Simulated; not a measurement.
# Bi started on a Ga site and Bi started on a Ga site, 9.42 Å apart on the ideal sites in zincblende GaP, 64 atoms, charge 0

All numbers come from an electronic-structure code (PAW, plane waves, no spin–orbit coupling) at the single k point (¼, ¼, ¼) without its symmetry partners. The atoms were relaxed with PBEsol in a fixed cell; other functionals are single points on those atoms unless said otherwise. The valence top and gap of the host come from its small cell on a dense mesh, with the band extrema sought between the mesh points, lined up by the mean potential, PBEsol gap 1.45 eV, HSE06 gap 2.24 eV, r²SCAN gap 1.83 eV.

Cell: a = 10.877 Å, b = 10.877 Å, c = 10.877 Å, α = 90.00°, β = 90.00°, γ = 90.00°.

Nearest atoms after relaxation, from the placed atom (for vacancies from the middle of the vacant sites): P at 2.67 Å, P at 2.68 Å, P at 2.68 Å, P at 2.68 Å.

Chemical potentials μ are those of reference phases of the elements at zero temperature by the same functional (the usual solids, diamond for C, grey Sn, and the molecules H2, N2, O2, F2, Cl2, Br2 and S8).

```csv
functional,E(defect) − E(host) − Σ nμ + q·E_VBM (eV),monopole (eV),alignment (eV),formation energy at E_F = VBM (eV),moment (μB),"wall time, shared host"
PBEsol,5.45,0.00,0.00,5.45,0 (no spin),13 s on NVIDIA H100 (relaxation)
```

Task: Estimate the formation energy and moment that HSE06 gives on these atoms.

Result: 6.71 eV at E_F = VBM, moment 0 (no spin). r²SCAN gives 6.45 eV.

HSE06 one-electron levels near the gap (the ten most localised at most), from the host's valence top:

```csv
level (eV),spin,filling,atoms sharing it,element of the atom with most weight
-0.01,both,2.00,51.5,spread
-0.01,both,2.00,51.5,spread
1.06,both,2.00,17.9,P
1.16,both,2.00,18.6,P
```

r²SCAN one-electron levels near the gap (the ten most localised at most), from the host's valence top:

```
level (eV)  spin  filling  atoms sharing it  element of the atom with most weight
      0.01  both     2.00              51.7                                spread
      0.01  both     2.00              51.7                                spread
      0.96  both     2.00              18.1                                     P
      1.06  both     2.00              18.8                                     P
```

All elements are taken at their own reference at once; growth conditions shift these energies, within the limits that competing phases set.

One k point and a cell of this size can leave errors of several tenths of an eV in such numbers.

Each Bi brings two more valence electrons than the Ga it replaces, and the pair accommodates the surplus in two filled levels near mid-gap, at 1.06 and 1.16 eV in HSE06. This is the pattern expected of a deep double donor on each site rather than a shallow one. The levels probably derive from antibonding combinations of Bi 6s with neighbouring P 3p orbitals, which would explain why P carries the most weight although Bi is the impurity. r²SCAN gives the same mid-gap picture.

The P neighbours lie farther away than in a host Ga–P bond, as the larger Bi atom requires, and filling antibonding states should lengthen these bonds further. Local strain and the occupied gap states together plausibly account for the high cost of the pair, 6.71 eV in HSE06. Without the energy of a single substitutional Bi in the same setting, this value doesn't show whether the two impurities attract or repel each other.
